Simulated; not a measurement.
Is this structure of EuN stable?

Atoms and cell were relaxed at zero pressure (7.2 % in volume from the start). The relaxed cell:

```
CELL_PARAMETERS angstrom
2.52041 2.52041 0.00000
-2.52041 2.52041 0.00000
0.00000 0.00000 5.04408
ATOMIC_POSITIONS crystal
Eu 0.00000 0.00000 0.00000
Eu 0.50000 0.50000 0.50000
N 0.00000 0.00000 0.50000
N 0.50000 0.50000 0.00000
```

Space group Fm-3m (No. 225); conventional cell a = 5.042 Å, b = 5.042 Å, c = 5.042 Å, α = 90.00°, β = 90.00°, γ = 90.00°.

All energies were calculated with an electronic-structure code (PBE; 420 eV; 7×7×5 Γ-centred mesh; gaussian occupations of width 0.024 eV). Spin: collinear; no U, no spin-orbit coupling. Moments: Eu1 up, Eu2 up, N3 down, N4 down.

**Question.** What is its formation energy?

**Answer.** -0.964 eV an atom at 0 K against the elements' lowest computed crystals and the free molecules of gases, with no empirical correction.

**Question.** Does it lie on the convex hull?

**Answer.** Among the phases that we computed and relaxed alike, the lowest mixture with other formulas is 25 % N₂ + 75 % Eu2N (shares of atoms). The cell lies 385 meV an atom below it, so this formula doesn't split. No lower structure of the same formula is in the table beyond the error of 20 meV, so it is stable at this level.

The start was: a known structure type with other elements put in, at an estimated volume. An invented cell need not be a known compound.

Caveats: differences under 20 meV an atom lie within the error of meshes and cutoff; the relaxation keeps the start's symmetry, so a distorted cell may lie lower.

The run behind this (4 atoms in its input) took 37 s (wall time) on 2 threads of Arm Neoverse V2, with a peak memory of 0.42 GiB. Launch command: `dft run input.yaml --threads 2 --pin off --max-ram 4096MiB --backend cpu --events-out ev --progress --plain --runs-dir out`. The host was shared, so the time is rough. The program was a development build.
